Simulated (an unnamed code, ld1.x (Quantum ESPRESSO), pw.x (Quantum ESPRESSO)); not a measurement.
**magnesium (Mg): does the TM potential hold in the solid?**

| Property | Result |
| --- | --- |
| Element | Mg (Z = 12) |
| Generator | ld1.x (Quantum ESPRESSO) 7.5 |
| Type | norm-conserving Troullier–Martins (Kleinman–Bylander form) |
| Functional | LDA (PW92) |
| Relativity | scalar-relativistic |
| Frozen core | [Ne] |
| Valence charge | 2 |
| Reference configuration | 3s2 3p0 |
| Partial waves | 3s (bound): rc 2.80 bohr; 3p (bound, empty): rc 2.65 bohr; 3d channel at 0.2 Ry: rc 2.70 bohr |
| Local potential | all-electron potential smoothed inside 2.50 bohr (lloc = -2) |
| Core correction | a·sin(br)/r model core, default radius (core density twice the valence density) |

Crystal test: sc Mg in pw.x 7.5, no spin, 11³ k-points, Fermi–Dirac smearing 0.01 Ry, cutoffs 50/200 Ry. The reference is all-electron LAPW (unnamed code) with the same functional, mesh and smearing; V0 and B0 come from Birch–Murnaghan fits to the pressures at five volumes. Errors are pseudo minus all-electron; Δ is the rms difference of the E(V) curves that follow from these fits, minima aligned, over ±6 % about the mean V0. Mesh and smearing are coarse, so the numbers serve the comparison and aren't converged zero-temperature values; the lattice is a test structure that the element need not adopt.

All-electron: a0 = 2.960 Å (V0 = 25.94 Å³/atom), B0 = 25.1 GPa.

Task: How far does the potential miss the all-electron equation of state?

Result: mean pressure error (GPa): -0.23; a0 (Å): 2.951; a0 error (%): -0.31; B0 error (%): +0.7; Δ (meV/atom): 1.3.

```json
{"V (Å³/atom)": "24.787", "P all-electron (GPa)": "1.25", "P pseudo (GPa)": "0.98"}
{"V (Å³/atom)": "25.440", "P all-electron (GPa)": "0.51", "P pseudo (GPa)": "0.26"}
{"V (Å³/atom)": "26.092", "P all-electron (GPa)": "-0.14", "P pseudo (GPa)": "-0.37"}
{"V (Å³/atom)": "26.744", "P all-electron (GPa)": "-0.72", "P pseudo (GPa)": "-0.93"}
{"V (Å³/atom)": "27.397", "P all-electron (GPa)": "-1.23", "P pseudo (GPa)": "-1.43"}
```

Task: At the middle volume, how do free energy and pressure move when the wave cutoff is lowered (ecutrho kept at four times it)?

Result:

```json
{"cutoff (Ry)": "22", "shift of F (meV/atom)": "+0.8", "shift of P (GPa)": "-0.00"}
{"cutoff (Ry)": "30", "shift of F (meV/atom)": "+0.2", "shift of P (GPa)": "-0.01"}
{"cutoff (Ry)": "40", "shift of F (meV/atom)": "+0.0", "shift of P (GPa)": "+0.00"}
```

The run at the middle volume (56 k-points, 6 iterations) took about 2.5 s on one core of a shared host (Neoverse-V2, 96 threads, 742 GiB, load 12).
